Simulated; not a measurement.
Structure: a free-standing MoSi2N4-type monolayer of MoGe2N4, at its r2SCAN minimum. The sheet's in-plane cell has a = 2.999 Å, b = 2.999 Å (γ = 120.0°), and its outermost atoms lie 7.32 Å apart along the normal. Mo has 6 N at 2.11 Å; N has 1 Ge at 1.85 Å and 3 Mo at 2.11 Å; Ge has 4 N at 1.83–1.85 Å; N has 3 Ge at 1.83 Å.

The questions ask for values computed with an electronic-structure code on this geometry. Simulation only: non-magnetic, and no claim that this is the phase found in nature.

Given (12×12×1 mesh): The r2SCAN gap is indirect, 1.10 eV (k = (-0.062, 0.016, 0) to K), below the direct gap of 1.78 eV at K.

Question: What does PBE give for the gap (12×12×1 mesh)?

Answer: PBE gives an indirect gap of 1.06 eV, from K–Γ (0.90 of the way from K) to K; the least direct gap is 1.69 eV at K. The gap differs by -0.04 eV from r2SCAN's.

Question: Estimate the gap with PBE+SOC on 12×12×1.

Answer: With PBE+SOC the valence top lies at k = (-0.062, 0.016, 0) and the conduction bottom at K, 1.05 eV higher; the smallest vertical gap, at K, is 1.62 eV. Spin-orbit coupling itself accounts for 0.00 eV. The gap differs by -0.05 eV from r2SCAN's.

Question: Estimate the gap with HSE06 on 6×6×1.

Answer: With HSE06 the valence top lies at Γ and the conduction bottom at K, 1.44 eV higher; the smallest vertical gap, at K, is 2.06 eV. The gap differs by +0.34 eV from r2SCAN's.

Question: Roughly how does the cost of the PBE0 run (6×6×1) compare with r2SCAN's (12×12×1)?

Answer: About 7 times as much (7 core-minutes against 60 core-seconds, on 4 threads of Arm Neoverse V2, with other jobs on the host).

Only the levels marked +SOC include spin-orbit coupling.

Where an edge lies off the special points, it is a point of the mesh or the k point where a search put PBE's edge or least direct gap, reused for the other functionals, whose own edges may lie a little apart; PBE's own value is read along its path and can be a few hundredths of an eV high.

Coordinates of k points refer to the reciprocal vectors of the primitive cell of the runs.

The meshes of the hybrids are coarse, so their gaps aren't converged to the digits shown.

For some runs the program warns that the potential is rough where the density is thin, which bears on empty states near the vacuum.
